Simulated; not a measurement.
## Polymorphs of Ta3TiN4

Computed with DFT PBE, scalar-relativistic, plane waves, PAW. Settings: cutoff 420 eV, Γ-centred meshes spaced at most about 0.3 Å⁻¹, and about 0.25 Å⁻¹ or finer for metals (2π included), Gaussian smearing. Cells run with spin keep no moment; the others have no spin polarisation.

The zero of energy is the elements' standard structures at the same level (N₂ as a molecule); no fitted shifts are applied.

All energies are static (0 K, no zero-point motion). The comparison covers the computed candidates alone. For metals, differences of a few meV/atom aren't resolved. Spin–orbit coupling, which can matter for Ta, is left out.

Invented guesses were relaxed alike, and ends that match in structure were merged. ΔE counts from the first row. Coordination counts N atoms around Ta and Ti (those within 1.25 times the shortest such distance or 1.15 times the sum of covalent radii, 1.27 where that leaves under three). The ends were matched against large subsets of the Crystallography Open Database and the Materials Project, so a missing match doesn't prove that a structure is unreported.

| # | reached from | type and space group | atoms | Å³/atom | coordination | ΔE (meV/atom) | gap on mesh (eV) | in databases | checks |
| --- | --- | --- | --- | --- | --- | --- | --- | --- | --- |
| 1 | Ti and Ta ordered on tungsten carbide sites | P-6m2 (No. 187) | 8 | 10.7 | Ta 6, Ti 6 | 0 | 0.00 | no match | no imaginary mode on a 3×3×1 q mesh |
| 2 | Ti and Ta ordered on tungsten carbide sites | P-6m2 (No. 187) | 8 | 10.7 | Ta 6, Ti 6 | 18 | 0.00 | no match | - |
| 3 | Ti and Ta ordered on rock salt sites | Pm-3m (No. 221) | 8 | 10.5 | Ta 6, Ti 6 | 122 | 0.00 | no match | - |
| 4 | Ti and Ta ordered on rock salt sites | Cmmm (No. 65) | 8 | 10.5 | Ta 6, Ti 6 | 123 | 0.00 | no match | - |
| 5 | Ti and Ta ordered on rock salt sites | P4/mmm (No. 123) | 8 | 10.5 | Ta 6, Ti 6 | 128 | 0.00 | no match | - |
| 6 | Ti and Ta ordered on nickel arsenide sites | P-3m1 (No. 164) | 8 | 10.7 | Ta 6, Ti 6 | 158 | 0.00 | no match | - |

The lowest: Space group P-6m2 (No. 187), hexagonal, a = 2.943 Å, c = 11.383 Å. Around Ti lie 6 N at 2.20 Å, 2 Ta at 2.79 Å and 6 Ti at 2.94 Å; around Ta on a site of symmetry -6m2 lie 6 N at 2.23 Å and 8 Ta at 2.90–2.94 Å; around Ta on a site of symmetry 3m lie 6 N at 2.20–2.24 Å, 1 Ti at 2.79 Å and 7 Ta at 2.90–2.94 Å; N on its first site is surrounded by 6 Ta at 2.23–2.24 Å; around N on its second site lie 3 Ti at 2.20 Å and 3 Ta at 2.20 Å. Its energy over the elements is −1.20 eV/atom. A negative formation energy is needed for stability but isn't enough: competing phases decide. An observed structure of this formula, if there is one, may be missing.

```
Ti Ta N
1.0
     2.94270    0.00000    0.00000
    -1.47135    2.54845    0.00000
     0.00000    0.00000   11.38258
Ti Ta N
1 3 4
Cartesian
  0.0000 0.0000 5.6913
  0.0000 0.0000 0.0000
  0.0000 0.0000 2.9021
  0.0000 0.0000 8.4805
  1.4714 0.8495 9.9401
  1.4714 0.8495 1.4424
  1.4714 0.8495 4.3012
  1.4714 0.8495 7.0814
```

The second: Space group P-6m2 (No. 187), hexagonal, a = 5.874 Å, c = 2.855 Å. Around Ti lie 6 N at 2.21 Å, 2 Ti at 2.86 Å and 6 Ta at 2.94 Å; Ta is surrounded by 6 N at 2.21–2.23 Å, 6 Ta at 2.86–2.96 Å and 2 Ti at 2.94 Å; N on a site of symmetry -6m2 has 6 Ta at 2.23 Å; N on a site of symmetry mm2 has 4 Ta at 2.21 Å and 2 Ti at 2.21 Å. Counting N atoms around Ta and Ti, the first and the second both have Ta 6, Ti 6. Shaken at random and relaxed again, row 1 came back. Cells without such a test can be saddle points.

```xyz
8
Lattice="5.8745 0.0000 0.0000 -2.9372 5.0874 0.0000 0.0000 0.0000 2.8551" Properties=species:S:1:pos:R:3 pbc="T T T"
Ti    2.9372    1.6958    1.4276
Ta    0.0000    1.7111    1.4276
Ta   -1.4554    4.2319    1.4276
Ta    1.4554    4.2319    1.4276
N     0.0000    0.0000    0.0000
N     4.4017    2.5413    0.0000
N     2.9372    0.0048    0.0000
N     1.4728    2.5413    0.0000
```

Some types were kept out of the candidates beforehand, so the set may lack a known form.
